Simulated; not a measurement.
Geometry optimisation: input, command and trajectory.

```yaml
crystal:
  lattice:
    - [3.5372012329, 0.0, 0.0]
    - [0.0, 3.5372012329, 0.0]
    - [0.0, 0.0, 3.5372012329]
  atoms:
    - { symbol: Cu, position: [0.0, 0.5, 0.5] }
    - { symbol: Cu, position: [0.5, 0.0, 0.5] }
    - { symbol: Cu, position: [0.5, 0.5, 0.0] }
    - { symbol: Ni, position: [0.0, 0.0, 0.0] }
basis:
  ecutwfc: 420
kpoints:
  mp_grid: { grid: [6, 6, 6] }
hamiltonian:
  xc: pbe
scf:
  occupations: { method: gaussian, width: 0.1 }
  lower_state_search: "off"
output:
  forces: true
  stress: true
  eigenvalues: true
relax:
  adjacent_minimum: "off"
  f_tol: 0.04
  max_steps: 70
  cell: { stress_tol: 0.4 }
```

```bash
dft run input.yaml --threads 1 --pin off --max-ram 2560MiB --backend cpu --events-out ev --progress --plain --runs-dir out
```

These are results of DFT PBE, scalar-relativistic, plane waves, PAW, not measurements.

Of 4 frames 4 are shown, positions in Å and forces in eV/Å; the SCF threshold varies from step to step. Steps run on the plane waves of an earlier cell, with a Pulay correction in the pressure. The basis is chosen afresh for the last frame, the zero of the energies, and at times for earlier ones too; energy and pressure step there, also at an unchanged geometry.

```xyz
4
Lattice="3.5372 0.0000 0.0000 0.0000 3.5372 0.0000 0.0000 0.0000 3.5372" Properties=species:S:1:pos:R:3:forces:R:3 pbc="T T T" step=1 free_energy_over_end_meV_per_atom=13.66 pressure_GPa=8.47
Cu    0.0000    1.7686    1.7686    0.0000    0.0000    0.0000
Cu    1.7686    0.0000    1.7686    0.0000    0.0000    0.0000
Cu    1.7686    1.7686    0.0000    0.0000    0.0000    0.0000
Ni    0.0000    0.0000    0.0000    0.0000    0.0000    0.0000
4
Lattice="3.5642 0.0000 0.0000 0.0000 3.5642 0.0000 0.0000 0.0000 3.5642" Properties=species:S:1:pos:R:3:forces:R:3 pbc="T T T" step=2 free_energy_over_end_meV_per_atom=3.82 pressure_GPa=4.22
Cu    0.0000    1.7821    1.7821    0.0000    0.0000    0.0000
Cu    1.7821    0.0000    1.7821    0.0000    0.0000    0.0000
Cu    1.7821    1.7821    0.0000    0.0000    0.0000    0.0000
Ni    0.0000    0.0000    0.0000    0.0000    0.0000    0.0000
4
Lattice="3.5919 0.0000 0.0000 0.0000 3.5919 0.0000 0.0000 0.0000 3.5919" Properties=species:S:1:pos:R:3:forces:R:3 pbc="T T T" step=3 free_energy_over_end_meV_per_atom=0.30 pressure_GPa=0.35
Cu    0.0000    1.7959    1.7959    0.0000    0.0000    0.0000
Cu    1.7959    0.0000    1.7959    0.0000    0.0000    0.0000
Cu    1.7959    1.7959    0.0000    0.0000    0.0000    0.0000
Ni    0.0000    0.0000    0.0000    0.0000    0.0000    0.0000
4
Lattice="3.5919 0.0000 0.0000 0.0000 3.5919 0.0000 0.0000 0.0000 3.5919" Properties=species:S:1:pos:R:3:forces:R:3 pbc="T T T" step=4 free_energy_over_end_meV_per_atom=0.00 pressure_GPa=0.31
Cu    0.0000    1.7959    1.7959    0.0000    0.0000    0.0000
Cu    1.7959    0.0000    1.7959    0.0000    0.0000    0.0000
Cu    1.7959    1.7959    0.0000    0.0000    0.0000    0.0000
Ni    0.0000    0.0000    0.0000    0.0000    0.0000    0.0000
```

The start puts this composition into another compound's structure type, which needn't suit it. At the end the space group is Pm-3m (tolerance 0.05 Å).

Time: 11 s on 1 thread of Arm Neoverse V1, with other jobs on the host, peak memory 0.35 GiB.

The k mesh is coarse. Spin polarisation was left out, and a magnetic state may lie lower.